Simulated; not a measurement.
**armchair WS2 nanoribbon (N = 7, bare edges): bands by functional and under strain**

Aim: is the armchair WS2 nanoribbon (N = 7, bare edges) a metal or a semiconductor?

Method: DFT PBE, plane waves, PAW; relaxation of a wire's period, in the first sound run; inputs show where later runs differ.

### Step 1. The starting structure

The cell holds 21 atoms: 7 W and 14 S. Its edges and angles: a = 16.540 Å, b = 10.140 Å, c = 5.508 Å, α = 90.0°, β = 90.0°, γ = 90.0°. Vacuum lies along a and b. The structure's axis is c.

### Step 2. The relaxed wire

Band widths follow the bond lengths, so the wire is relaxed first. The atoms and the third cell vector are free; the box across stays fixed as vacuum. Moments are seeded so that a magnetic state can form if it lies lower. A Fermi-Dirac smearing is set since the result may be a metal. The pressure printed is a third of the stress's trace over the whole box, vacuum included; only the stress along the axis is relaxed.

The input, input.yaml:

```yaml
crystal:
  lattice:
    - [16.54, 0.0, 0.0]
    - [0.0, 10.14, 0.0]
    - [0.0, 0.0, 5.5079215681]
  atoms:
    - { symbol: W, position: [0.211608222, 0.5, 0.0], spin: 0.3 }
    - { symbol: W, position: [0.403869407, 0.5, 0.0] }
    - { symbol: W, position: [0.596130593, 0.5, 0.0] }
    - { symbol: W, position: [0.788391778, 0.5, 0.0], spin: 0.3 }
    - { symbol: S, position: [0.211608222, 0.654832347, 0.333333333] }
    - { symbol: S, position: [0.211608222, 0.345167653, 0.333333333] }
    - { symbol: S, position: [0.403869407, 0.654832347, 0.333333333] }
    - { symbol: S, position: [0.403869407, 0.345167653, 0.333333333] }
    - { symbol: S, position: [0.596130593, 0.654832347, 0.333333333] }
    - { symbol: S, position: [0.596130593, 0.345167653, 0.333333333] }
    - { symbol: S, position: [0.788391778, 0.654832347, 0.333333333] }
    - { symbol: S, position: [0.788391778, 0.345167653, 0.333333333] }
    - { symbol: W, position: [0.307738815, 0.5, 0.5] }
    - { symbol: W, position: [0.5, 0.5, 0.5] }
    - { symbol: W, position: [0.692261185, 0.5, 0.5] }
    - { symbol: S, position: [0.307738815, 0.654832347, 0.833333333] }
    - { symbol: S, position: [0.307738815, 0.345167653, 0.833333333] }
    - { symbol: S, position: [0.5, 0.654832347, 0.833333333] }
    - { symbol: S, position: [0.5, 0.345167653, 0.833333333] }
    - { symbol: S, position: [0.692261185, 0.654832347, 0.833333333] }
    - { symbol: S, position: [0.692261185, 0.345167653, 0.833333333] }
magnetization:
  spin_polarized: true
kpoints:
  mp_grid: { grid: [1, 1, 15] }
scf:
  occupations: { method: fermi_dirac, width: 0.05 }
hamiltonian:
  xc: pbe
relax:
  cell: { fix: [a, b, alpha, beta, gamma] }
  max_steps: 60
```

Command:

```bash
$ dft run input.yaml --threads 4 --pin off --max-ram 16384MiB --backend cpu --events-out ev --progress --plain --runs-dir out
```

Numbers of over 12 decimals in the logs are rounded to 6 here.

What it wrote:

```text
Engine: dft, aarch64-unknown-linux-gnu
Pseudopotentials: kind: paw
Pseudopotential: W, paw, valence charge 14, recommended cutoff 420 eV (normal), W.paw
Pseudopotential: S, paw, valence charge 6, recommended cutoff 420 eV (normal), S.paw
Functional definition: PBE
  parameter kappa = 0.804
  parameter beta = 0.066725
  exchange = pbe_x(kappa = kappa, mu = beta*pi^2/3)
  correlation = pbe_c(beta = beta)
Crystal: 21 atoms, lattice volume = 923.764 Å³
Basis set: ecut = 420 eV, 18045 PW (Γ), exchange–correlation on 240×144×80 points (8 copies of the dense FFT grid, shifted against one another)
Bands: 113, of which v1, the nominal top of the filled ones, is band 91 counted from 1 (90 counted from 0)
Symmetry: 4 space group operations
Space group: Pmm2 (ITA 25), of the structure as read, at distance tolerance 9.7e-5 Å
Magnetic group: BNS 25.57 (UNI 155), of the structure as read, at distance tolerance 9.7e-5 Å
k-points: 8 of 15 (time reversal used)
Non-local potential: W, projectors of the file, l = 0: 3, l = 1: 2, l = 2: 2, l = 3: 1
Non-local potential: S, projectors of the file, l = 0: 2, l = 1: 2, l = 2: 2
PAW form: soft (Blöchl's): semilocal exchange-correlation on the pseudo side does not see the compensation charge
PAW one-centre angular grid: W, 590 points (default); XC on 64 Gauss nodes
PAW one-centre angular grid: S, 110 points (default); XC on 64 Gauss nodes
Initial density: superposition of atomic densities (neutral atoms: chi_scale 0, normalization atom)
Starting moments: Σ|m| = 0.6 μB on 2 of 21 sites
Initial wavefunctions: pseudopotential atomic-orbital guess
Functional: x = pbe(κ = 0.804, μ = 0.219515), c = pbe(β = 0.066725)
SCF iter   1: F=—  HF=-85335.685285 eV  |F-HF|=—  |Δ(HF+E_count)|=         —  Δρ=1.79e-2 (↑1.79e-2 ↓1.72e-2)  dr2=2.14e1  dr2_m=1.12e-2  M=0.028 μB ∫|m|=0.506 μB  β_m=0.30  ethr=3.10e-3  ⟨swp⟩=8.3  Hψ=8218  notcnv=0
Mixer restart at iter 1: flushing history
preconditioner: auto → Resta (q_TF=auto, 2.081 Å⁻¹)  ε∞=3.9  [insulator: Δε(μ)=0.253 eV  Ē_g=8.103 eV  σ=0.050 eV  W_gap=0.85  n_scr=142 (ndim 8)  ℏωp=13.7 eV  f_vac=0.495  D(μ)=0.60/eV (n_scr^D=0)  ε∞_Penn≈3.9  vacuum switching on, ρ_ref=4.8e-3 e/Å³]
spin=Collinear: Resta preconditioning applied to the charge; magnetization (m = ρ↑ − ρ↓) channel mixes plain (no charge-response kernel on spin).
SCF iter   2: F=—  HF=-85331.790477 eV  |F-HF|=—  |Δ(HF+E_count)|=    3.89e0  Δρ=1.04e-2 (↑1.04e-2 ↓1.04e-2)  dr2=6.10e0  dr2_m=5.05e-3  M=0.060 μB ∫|m|=0.484 μB  β_m=0.44  ethr=3.10e-3  ⟨swp⟩=3.0  Hψ=3138  notcnv=0  defer=142
SCF iter   3: F=—  HF=-85330.358426 eV  |F-HF|=—  |Δ(HF+E_count)|=    1.43e0  Δρ=4.34e-3 (↑4.13e-3 ↓4.34e-3)  dr2=7.17e-1  dr2_m=1.25e-3  M=0.111 μB ∫|m|=0.419 μB  β_m=0.60  ethr=3.10e-3  ⟨swp⟩=2.6  Hψ=2823  notcnv=0  defer=168
SCF iter   4: F=—  HF=-85330.479515 eV  |F-HF|=—  |Δ(HF+E_count)|=   1.21e-1  Δρ=1.76e-3 (↑1.76e-3 ↓1.66e-3)  dr2=2.77e-1  dr2_m=4.97e-4  M=0.081 μB ∫|m|=0.350 μB  β_m=0.55  ethr=3.94e-4  ⟨swp⟩=3.0  Hψ=3004  notcnv=0  defer=168
SCF iter   5: F=—  HF=-85330.460250 eV  |F-HF|=—  |Δ(HF+E_count)|=         —  Δρ=9.67e-4 (↑8.68e-4 ↓9.67e-4)  dr2=4.74e-2  dr2_m=1.22e-3  M=0.062 μB ∫|m|=0.239 μB  β_m=0.55  ethr=1.52e-4  ⟨swp⟩=2.4  Hψ=2687  notcnv=0  defer=166
SCF iter   6: F=—  HF=-85330.459845 eV  |F-HF|=—  |Δ(HF+E_count)|=   4.05e-4  Δρ=4.21e-4 (↑4.21e-4 ↓3.71e-4)  dr2=8.36e-3  dr2_m=4.70e-4  M=0.049 μB ∫|m|=0.194 μB  β_m=0.59  ethr=2.60e-5  ⟨swp⟩=2.0  Hψ=2677  notcnv=0  defer=166
SCF iter   7: F=—  HF=-85330.461019 eV  |F-HF|=—  |Δ(HF+E_count)|=   1.17e-3  Δρ=3.00e-4 (↑2.62e-4 ↓3.00e-4)  dr2=4.30e-3  dr2_m=2.44e-4  M=0.043 μB ∫|m|=0.164 μB  β_m=0.64  ethr=4.59e-6  ⟨swp⟩=2.1  Hψ=2748  notcnv=0  defer=164
SCF iter   8: F=—  HF=-85330.461389 eV  |F-HF|=—  |Δ(HF+E_count)|=   3.71e-4  Δρ=1.30e-4 (↑1.30e-4 ↓1.07e-4)  dr2=5.22e-4  dr2_m=6.96e-5  M=0.032 μB ∫|m|=0.116 μB  β_m=0.66  ethr=2.36e-6  ⟨swp⟩=2.5  Hψ=2478  notcnv=0  defer=148
SCF iter   9: F=—  HF=-85330.461525 eV  |F-HF|=—  |Δ(HF+E_count)|=   1.36e-4  Δρ=1.02e-4 (↑1.02e-4 ↓8.01e-5)  dr2=4.08e-4  dr2_m=3.80e-5  M=0.026 μB ∫|m|=0.092 μB  β_m=0.59  ethr=2.87e-7  ⟨swp⟩=2.0  Hψ=2682  notcnv=0  defer=148
SCF iter  10: F=—  HF=-85330.461544 eV  |F-HF|=—  |Δ(HF+E_count)|=   1.82e-5  Δρ=5.43e-5 (↑5.29e-5 ↓5.43e-5)  dr2=1.31e-5  dr2_m=2.27e-5  M=0.021 μB ∫|m|=0.074 μB  β_m=0.80  ethr=2.24e-7  ⟨swp⟩=2.1  Hψ=2304  notcnv=0  defer=148
SCF iter  11: F=—  HF=-85330.461612 eV  |F-HF|=—  |Δ(HF+E_count)|=   6.83e-5  Δρ=4.49e-5 (↑3.65e-5 ↓4.49e-5)  dr2=5.36e-5  dr2_m=1.18e-5  M=0.015 μB ∫|m|=0.054 μB  β_m=0.80  ethr=7.22e-9  ⟨swp⟩=3.0  Hψ=3858  notcnv=0  defer=148
SCF iter  12: F=—  HF=-85330.461643 eV  |F-HF|=—  |Δ(HF+E_count)|=   3.09e-5  Δρ=4.04e-5 (↑4.04e-5 ↓2.03e-5)  dr2=6.19e-5  dr2_m=5.48e-6  M=0.011 μB ∫|m|=0.037 μB  β_m=0.70  ethr=7.22e-9  ⟨swp⟩=3.0  Hψ=3473  notcnv=0  defer=148
SCF iter  13: F=—  HF=-85330.461662 eV  |F-HF|=—  |Δ(HF+E_count)|=   1.95e-5  Δρ=2.29e-5 (↑2.29e-5 ↓1.41e-5)  dr2=1.47e-5  dr2_m=2.05e-6  M=0.007 μB ∫|m|=0.023 μB  β_m=0.73  ethr=7.22e-9  ⟨swp⟩=2.6  Hψ=3333  notcnv=0  defer=148
SCF iter  14: F=—  HF=-85330.461672 eV  |F-HF|=—  |Δ(HF+E_count)|=   9.34e-6  Δρ=8.38e-6 (↑8.38e-6 ↓7.49e-6)  dr2=2.95e-6  dr2_m=3.35e-7  M=0.003 μB ∫|m|=0.009 μB  β_m=0.69  ethr=7.22e-9  ⟨swp⟩=2.8  Hψ=3239  notcnv=0  defer=148
SCF iter  15: F=—  HF=-85330.461673 eV  |F-HF|=—  |Δ(HF+E_count)|=   1.54e-6  Δρ=3.23e-6 (↑2.99e-6 ↓3.23e-6)  dr2=2.45e-7  dr2_m=5.14e-8  M=0.001 μB ∫|m|=0.003 μB  β_m=0.80  ethr=1.62e-9  ⟨swp⟩=2.9  Hψ=3394  notcnv=0  defer=148
SCF iter  16: F=—  HF=-85330.461673 eV  |F-HF|=—  |Δ(HF+E_count)|=   2.71e-7  Δρ=1.96e-6 (↑1.96e-6 ↓1.75e-6)  dr2=1.93e-7  dr2_m=1.45e-8  M=0.000 μB ∫|m|=0.001 μB  β_m=0.84  ethr=1.34e-10  ⟨swp⟩=2.8  Hψ=3329  notcnv=0  defer=148
SCF iter  17: F=—  HF=-85330.461673 eV  |F-HF|=—  |Δ(HF+E_count)|=   5.09e-8  Δρ=9.62e-7 (↑7.02e-7 ↓9.62e-7)  dr2=1.67e-8  dr2_m=4.28e-9  M=0.000 μB ∫|m|=0.001 μB  β_m=0.92  ethr=1.06e-10  ⟨swp⟩=2.0  Hψ=3042  notcnv=0  defer=148
SCF iter  18: F=—  HF=-85330.461673 eV  |F-HF|=—  |Δ(HF+E_count)|=   2.49e-8  Δρ=9.24e-7 (↑9.24e-7 ↓7.01e-7)  dr2=6.33e-8  dr2_m=1.06e-9  M=0.000 μB ∫|m|=0.000 μB  β_m=0.92  ethr=9.16e-12  ⟨swp⟩=3.0  Hψ=3367  notcnv=0  defer=148
SCF iter  19: F=—  HF=-85330.461673 eV  |F-HF|=—  |Δ(HF+E_count)|=   4.28e-9  Δρ=3.04e-7 (↑3.04e-7 ↓2.38e-7)  dr2=3.74e-9  dr2_m=3.13e-10  M=0.000 μB ∫|m|=0.000 μB  β_m=0.96  ethr=9.16e-12  ⟨swp⟩=2.0  Hψ=5261  notcnv=0
[...]
eigensolver tolerance schedule: the retry pair's looser diagonalisation over-reported the residual by 3566.44 of it (diagonalisation noise at 0.36 of the residual, at the tolerance the schedule requests for it); recorded, not acted on — ethr = c·dr2/N_el stays at c = 1.0e-1
spin=Collinear: Resta preconditioning applied to the charge; magnetization (m = ρ↑ − ρ↓) channel mixes plain (no charge-response kernel on spin).
SCF iter   2: F=—  HF=-85331.711927 eV  |F-HF|=—  |Δ(HF+E_count)|=   1.86e-5  Δρ=1.70e-6 (↑1.70e-6 ↓1.70e-6)  dr2=3.10e-8  dr2_m=2.00e-12  M=-0.000 μB ∫|m|=0.000 μB  β_m=0.58  ethr=6.51e-11  ⟨swp⟩=3.9  Hψ=4760  notcnv=0
SCF iter   3: F=—  HF=-85331.711927 eV  |F-HF|=—  |Δ(HF+E_count)|=   1.03e-8  Δρ=8.33e-7 (↑8.32e-7 ↓8.33e-7)  dr2=1.85e-8  dr2_m=1.06e-12  M=-0.000 μB ∫|m|=0.000 μB  β_m=0.58  ethr=1.70e-11  ⟨swp⟩=2.0  Hψ=2585  notcnv=0
SCF iter   4: F=—  HF=-85331.711927 eV  |F-HF|=—  |Δ(HF+E_count)|=   2.12e-9  Δρ=2.07e-7 (↑2.02e-7 ↓2.07e-7)  dr2=3.04e-9  dr2_m=4.79e-13  M=-0.000 μB ∫|m|=0.000 μB  β_m=0.60  ethr=1.02e-11  ⟨swp⟩=2.0  Hψ=2388  notcnv=0
SCF iter   5: F=—  HF=-85331.711927 eV  |F-HF|=—  |Δ(HF+E_count)|=  9.02e-10  Δρ=1.05e-7 (↑9.94e-8 ↓1.05e-7)  dr2=5.59e-10  dr2_m=2.48e-13  M=-0.000 μB ∫|m|=0.000 μB  β_m=0.70  ethr=1.67e-12  ⟨swp⟩=2.0  Hψ=2704  notcnv=0
SCF iter   6: F=—  HF=-85331.711927 eV  |F-HF|=—  |Δ(HF+E_count)|=  1.75e-10  Δρ=7.28e-8 (↑7.28e-8 ↓7.07e-8)  dr2=5.04e-10  dr2_m=9.81e-14  M=-0.000 μB ∫|m|=0.000 μB  β_m=0.59  ethr=1.00e-12  ⟨swp⟩=2.0  Hψ=2533  notcnv=0
SCF iter   7: F=-85331.711927 eV  HF=-85331.711927 eV  |F-HF|=4.37e-11  |Δ(HF+E_count)|=  8.73e-11  Δρ=2.45e-8 (↑2.45e-8 ↓2.24e-8)  dr2=4.02e-11  dr2_m=4.06e-14  M=-0.000 μB ∫|m|=0.000 μB  ethr=1.00e-12  ⟨swp⟩=3.0  Hψ=5962  notcnv=0
the starting moments were not kept: the SCF closed with an absolute magnetisation of 1.4e-6 μB, where they sum to 0.6 μB in size (2 sites). That is at most 0.1 of that sum. Measured as dr2_m measures the in/out step, that magnetisation stands 7.4e-14 eV from none, at or under the dr2_threshold of 2.1e-10 eV: it is no larger than a step whose dr2_m would equal this threshold.
SCF 8 converged in 7 iterations: F = -85331.711927 eV  dr2 = 4.02e-11
relax step   8: F+E_penalty+E_count = -85331.71192735 eV  Δ(F+E_penalty+E_count) = +4.543e-4 eV  max|allowed force component| = 2.122e-3 eV/Å  Δτ_max = 0.0000 Å  P = +0.014 GPa  Ω = 916.813 Å³  fix = [a, b, alpha, beta, gamma]  reactions: a -0.001, b +0.044 GPa  stress off target by 1.57e-3 GPa on what of the cell is left free  SCF on the basis re-selected at this cell (its energy is not comparable with the rows above)  (7 SCF iters)
basis re-selected at this cell: Δ(F+E_penalty+E_count) = +4.543e-4 eV, ΔP = +0.000 GPa vs the last step (what re-selecting the basis moved, of the pressure what is left beyond the Pulay correction that the steps carried, after the strain that the cell walked since its last selection, with what the two solves' SCF thresholds leave and, on support functions, any second-order correction that the steps lacked; it is no m [...]
SCF converged after 7 iterations
Magnetization: -0.0000 μB (91.0000 up, 91.0000 down)
Absolute magnetization: 0.0000 μB (∫|ρ↑−ρ↓|, with the PAW one-centre terms)
Spin contamination: 0.0000 ħ² per cell (⟨S²⟩ above its minimum at these occupations)
Per-site moments (μB) at R_I (Å): [(-1.5723638317474404e-7, 0.942224), (3.645467862755062e-8, 0.995939), (3.645467862755059e-8, 0.995939), (-1.572363831747438e-7, 0.942224), (2.3212355478396308e-8, 0.942224), (2.3212355494233213e-8, 0.942224), (-6.551270584219825e-9, 0.998386), (-6.5512705737259095e-9, 0.998386), (-6.5512705842198536e-9, 0.998386), (-6.551270573725911e-9, 0.998386), (2.3212355478396354e-8, 0.942224), [...]
Free energy (F): -85331.711927 eV
Harris-Foulkes:  -85331.711927 eV  (|F-HF|=4.37e-11)
Internal energy: -85331.704661 eV  (E = F + TS)
E sigma→0 (E₀):  -85331.708294 eV
Entropy (-TS):   -0.007267 eV (-0.346 meV/atom)
Fermi energy:    1.722862 eV
--- Per-component energies (eV) ---
  E_band       = -3074.530366
  E_kinetic    = 4644.372688
  E_local      = -49088.603564  (includes V_loc(G=0)·N_el)
  E_nonlocal   = 404.395106
  E_hartree    = 22399.345093
  E_xc         = -3222.769469
  E_vxc        = -2888.102624  (∫ρ·V_xc dr)
  E_paw        = -68341.779195  (= ΣΔE_a)
  E_vpaw       = -945.282036  (= ΣTr[D̂ρ^β])
  E_aug_tail   = -0.000405  (compensation charges beyond the density's cutoff)
  E_ewald      = 7873.335085
  E_smearing   = -0.007267  (= −TS)
  E_closure    = 0.000000  (closes the sum)
  Σ components = -85331.711927   (vs F -85331.711927, Δ=0.00e0)
--- Forces (eV/Å), atoms counted from 1 ---
  atom   1  W     -0.00212226     0.00000000     0.00026330
  atom   2  W     -0.00208339     0.00000000    -0.00120547
  atom   3  W      0.00208339     0.00000000    -0.00120547
  atom   4  W      0.00212226     0.00000000     0.00026330
  atom   5  S      0.00006734     0.00079052    -0.00026741
  atom   6  S      0.00006734    -0.00079052    -0.00026741
  atom   7  S      0.00126284     0.00051306     0.00078080
  atom   8  S      0.00126284    -0.00051306     0.00078080
  atom   9  S     -0.00126284     0.00051306     0.00078080
  atom  10  S     -0.00126284    -0.00051306     0.00078080
  atom  11  S     -0.00006734     0.00079052    -0.00026741
  atom  12  S     -0.00006734    -0.00079052    -0.00026741
  atom  13  W     -0.00044029     0.00000000    -0.00022671
  atom  14  W      0.00000000     0.00000000     0.00181663
  atom  15  W      0.00044029     0.00000000    -0.00022671
  atom  16  S      0.00064976    -0.00033473     0.00011026
  atom  17  S      0.00064976     0.00033473     0.00011026
  atom  18  S      0.00000000     0.00096610    -0.00098763
  atom  19  S      0.00000000    -0.00096610    -0.00098763
  atom  20  S     -0.00064976    -0.00033473     0.00011026
  atom  21  S     -0.00064976     0.00033473     0.00011026
  max |Σ_I F_I| component: 1.79e-6 eV/Å
--- Stress (GPa, compression-positive) ---
       -0.001450       0.000000       0.000000
        0.000000       0.044349       0.000000
        0.000000       0.000000      -0.001571
  P = ⅓ Tr σ = 0.0138 GPa (0.138 kbar)
--- Relaxed structure (7 steps of the walk, 7 accepted, 1 SCFs on fresh bases) ---
  F+E_penalty+E_count = -85331.71192735 eV   max|allowed force component| = 2.122e-3 eV/Å   (the final SCF, on the basis selected at the relaxed cell)
  cell:  # Å, volume = 916.8131 Å³
    - [16.54, 0.0, 0.0]
    - [0.0, 10.14, 0.0]
    - [0.0, 0.0, 5.466475]
  atoms:
    - { symbol: W, position: [0.226618, 0.5, 0.030961] }
    - { symbol: W, position: [0.402836, 0.5, -0.00730448] }
    - { symbol: W, position: [0.597164, 0.5, -0.00730448] }
    - { symbol: W, position: [0.773382, 0.5, 0.030961] }
    - { symbol: S, position: [0.204575, 0.656789, 0.323481] }
    - { symbol: S, position: [0.204575, 0.343211, 0.323481] }
    - { symbol: S, position: [0.401507, 0.651844, 0.334288] }
    - { symbol: S, position: [0.401507, 0.348156, 0.334288] }
    - { symbol: S, position: [0.598493, 0.651844, 0.334288] }
    - { symbol: S, position: [0.598493, 0.348156, 0.334288] }
    - { symbol: S, position: [0.795425, 0.656789, 0.323481] }
    - { symbol: S, position: [0.795425, 0.343211, 0.323481] }
    - { symbol: W, position: [0.301284, 0.5, 0.510238] }
    - { symbol: W, position: [0.5, 0.5, 0.501745] }
    - { symbol: W, position: [0.698716, 0.5, 0.510238] }
    - { symbol: S, position: [0.308556, 0.661581, 0.824459] }
    - { symbol: S, position: [0.308556, 0.338419, 0.824459] }
    - { symbol: S, position: [0.5, 0.655776, 0.834110] }
    - { symbol: S, position: [0.5, 0.344224, 0.834110] }
    - { symbol: S, position: [0.691444, 0.661581, 0.824459] }
    - { symbol: S, position: [0.691444, 0.338419, 0.824459] }
```

Elapsed: 9.5 min, on 4 threads of Arm Neoverse V1, shared host; peak memory 2.8 GiB; 37 min of CPU time.

The steps of the relaxation:

| step | energy less that of the first step (eV) | largest force component (eV/Å) | pressure (GPa) | volume (Å³) |
| --- | --- | --- | --- | --- |
| 1 | 0.0000 | 2.3778 | -1.14 | 923.76 |
| 2 | -1.0297 | 0.6486 | 0.24 | 915.19 |
| 3 | -1.2265 | 0.2337 | 0.17 | 916.73 |
| 4 | -1.2434 | 0.1094 | 0.06 | 915.99 |
| 5 | -1.2500 | 0.0489 | -0.02 | 916.94 |
| 6 | -1.2506 | 0.0194 | 0.03 | 916.51 |
| 7 | -1.2507 | 0.0021 | 0.01 | 916.81 |
| 8* | -1.2503 | 0.0021 | 0.01 | 916.81 |

Relaxation steps marked * repeat the geometry before them on a plane-wave basis chosen anew for their cell, so energy and pressure can jump there.

Forces are held to the 4 operations that the run works with; a distortion that breaks them can't arise in this run.

| cell as run | before | after | change |
| --- | --- | --- | --- |
| c (Å) | 5.508 | 5.466 | -0.8 % |

The atoms that moved most (Å, along periodic axes as changes of fractional coordinates times the final cell, across vacuum about the mean position):

| atom | dx | dy | dz | length |
| --- | --- | --- | --- | --- |
| W4 | -0.248 | 0.000 | 0.169 | 0.300 |
| W1 | 0.248 | 0.000 | 0.169 | 0.300 |
| S5 | -0.116 | 0.020 | -0.054 | 0.130 |
| S6 | -0.116 | -0.020 | -0.054 | 0.130 |
| S12 | 0.116 | -0.020 | -0.054 | 0.130 |
| S11 | 0.116 | 0.020 | -0.054 | 0.130 |
| W13 | -0.107 | 0.000 | 0.056 | 0.121 |
| W15 | 0.107 | 0.000 | 0.056 | 0.121 |

This step gave:

```yaml
energy_at_zero_smearing: -85331.7083 eV
cell_length_along_the_wire: 5.466 Å
```

The cell's length comes to 5.466 Å with no moment.

(Continued in part 2 of 4.)

[Logs are printed without paths, hosts, clocks, repeated set-up lines and the standing remarks that a program may print on its own settings, such as how far it seeks lower states.]

[Hosts, paths, dates, database ids (printed as entryN), source tags and the programs' standing remarks are cut or masked in the printed files.]
